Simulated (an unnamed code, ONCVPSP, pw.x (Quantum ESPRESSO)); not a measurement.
pw.x on bcc W: one setting changed

Potential: optimised norm-conserving Vanderbilt (ONCV), ONCVPSP 4.0.1.1 (patched build), PBE; core [Kr] 4d10 4f14, reference 5s2 5p6 5d4 6s2; waves: 5s+6s: rc 1.90 bohr, ncon 4, nbas 9, qcut 5.6 1/bohr, 2 projectors; 5p: rc 1.60 bohr, ncon 4, nbas 8, qcut 7.9 1/bohr, 2 projectors, debl 1.7 Ha; 5d: rc 2.20 bohr, ncon 4, nbas 8, qcut 7.4 1/bohr, 2 projectors, debl 2.7 Ha; local part: polynomial inside 1.25 bohr (lpopt 5, dvloc0 -1 Ha); core correction: Teter function, fcfact 1.75, rcfact 1.25.

The reference run (k-mesh 14³, cutoffs 65/260 Ry, Fermi–Dirac 0.01 Ry, mixing_beta 0.4, conv_thr 1e-9, no spin) gives -3.37 GPa at 16.130 Å³/atom, where all-electron LAPW gives 0.30 GPa. This run, with its own iteration cap, changes input_dft to pbee, a wrong or extreme entry chosen on purpose.

```
&control
  calculation='scf', prefix='x', pseudo_dir='./', outdir='./tmp', tstress=.true., disk_io='none'
/
&system
  ibrav=0, nat=1, ntyp=1, ecutwfc=65, ecutrho=260, nbnd=15,
  occupations='smearing', smearing='fd', degauss=0.01, input_dft='pbee'
/
&electrons
  conv_thr=1e-09, mixing_beta=0.4, electron_maxstep=70
/
ATOMIC_SPECIES
W 1.0 W.UPF
CELL_PARAMETERS angstrom
  -1.59168867 1.59168867 1.59168867
  1.59168867 -1.59168867 1.59168867
  1.59168867 1.59168867 -1.59168867
ATOMIC_POSITIONS crystal
W 0.0000 0.0000 0.0000
K_POINTS automatic
14 14 14 0 0 0
```

```bash
pw.x < W.scf.in > W.scf.out
```

How does the run end?

It converges in 8 iterations; the free energy moves by +258.80 eV/atom and the pressure by +226.00 GPa. The name is a misspelling that pw.x reads only in part, so most of exchange and correlation is missing and the result is not meaningful.

```
Exchange-correlation= PBEE
     Message from routine setup:
     using ibrav=0 with symmetry is DISCOURAGED, use correct ibrav instead
     lattice parameter (alat)  =       5.2098  a.u.
     unit-cell volume          =     108.8506 (a.u.)^3
     number of electrons       =        14.00
     number of Kohn-Sham states=           15
     kinetic-energy cutoff     =      65.0000  Ry
     charge density cutoff     =     260.0000  Ry
     scf convergence threshold =      1.0E-09
     Exchange-correlation= PBEE
     number of k points=   104  Fermi-Dirac smearing, width (Ry)=  0.0100
     iteration #  1     ecut=    65.00 Ry     beta= 0.40
     total energy              =    -121.49297708 Ry
     estimated scf accuracy    <       0.66828077 Ry
     iteration #  2     ecut=    65.00 Ry     beta= 0.40
     total energy              =    -121.50831844 Ry
     estimated scf accuracy    <       0.07010437 Ry
     iteration #  3     ecut=    65.00 Ry     beta= 0.40
     total energy              =    -121.52791095 Ry
     estimated scf accuracy    <       0.00056404 Ry
     [... 2 iterations left out ...]
     iteration #  6     ecut=    65.00 Ry     beta= 0.40
     total energy              =    -121.52803575 Ry
     estimated scf accuracy    <       0.00000005 Ry
     iteration #  7     ecut=    65.00 Ry     beta= 0.40
     total energy              =    -121.52803576 Ry
     estimated scf accuracy    <          2.1E-09 Ry
     iteration #  8     ecut=    65.00 Ry     beta= 0.40
     the Fermi energy is    36.9222 ev
!    total energy              =    -121.52803575 Ry
     estimated scf accuracy    <          4.3E-10 Ry
     smearing contrib. (-TS)   =      -0.00183450 Ry
     The total energy is F=E-TS. E is the sum of the following terms:
     one-electron contribution =     -16.70808631 Ry
     hartree contribution      =      13.88765297 Ry
     xc contribution           =      -0.13462683 Ry
     ewald contribution        =    -118.57114109 Ry
     convergence has been achieved in   8 iterations
          total   stress  (Ry/bohr**3)                   (kbar)     P=     2226.30
     Message from routine punch:
     Nothing written, as per user request (disk_io='none')
```

The run took about 18 s on one core of a shared host (Neoverse-V2, 96 threads, 742 GiB, load 30).

Quantum ESPRESSO was version 7.5.
